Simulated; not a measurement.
Theory: DFT PBE, scalar-relativistic, plane waves, PAW. All cells share a 420 eV cutoff and Γ-centred k meshes spaced at most about 0.3 Å⁻¹ (about 0.25 or finer for metals, 2π included). No spin polarisation.

All energies are static (0 K, no zero-point motion).

Task: Which of these relaxed structures of Lu₃HfBe₄ is the lowest in energy?
A.

```
CELL_PARAMETERS angstrom
4.40981 0.00000 0.00000
0.00000 5.34202 0.00000
0.00000 0.00000 6.60544
ATOMIC_POSITIONS crystal
Lu 0.50000 0.50000 0.24663
Lu 0.00000 0.00000 0.50000
Lu 0.50000 0.50000 0.75337
Hf 0.00000 0.00000 0.00000
Be 0.00000 0.50000 0.50000
Be 0.50000 0.00000 0.82293
Be 0.00000 0.50000 0.00000
Be 0.50000 0.00000 0.17707
```

B.

```
CELL_PARAMETERS angstrom
-3.26008 3.26008 3.26008
3.26008 -3.26008 3.26008
3.26008 3.26008 -3.26008
ATOMIC_POSITIONS crystal
Lu 0.00000 0.50000 0.50000
Lu 0.50000 0.00000 0.50000
Lu 0.50000 0.50000 0.00000
Hf 0.00000 0.00000 0.00000
Be 0.50000 0.50000 0.50000
Be 0.00000 0.00000 0.50000
Be 0.00000 0.50000 0.00000
Be 0.50000 0.00000 0.00000
```

Result: B. The other, A, lies 0.34 eV/atom higher. Forms: B Im-3m; A Pmmm. Counting all near atoms (those within 1.25 times the shortest distance at each site; a plus sign parts nearer from farther groups; a slash parts the counts of unlike sites): B has Lu 8+6, Hf 8+6, Be 8+6; A has Lu 2+6/6+2, Hf 6, Be 5/6+2. Both come from invented guesses. Even the lowest of the cells shown lies +0.06 eV/atom against the elements.

Spin–orbit coupling, which can matter for Hf, is left out. Cells relaxed within their symmetry can be saddle points. Some types were kept out of the candidates beforehand, so the set may lack a known form.
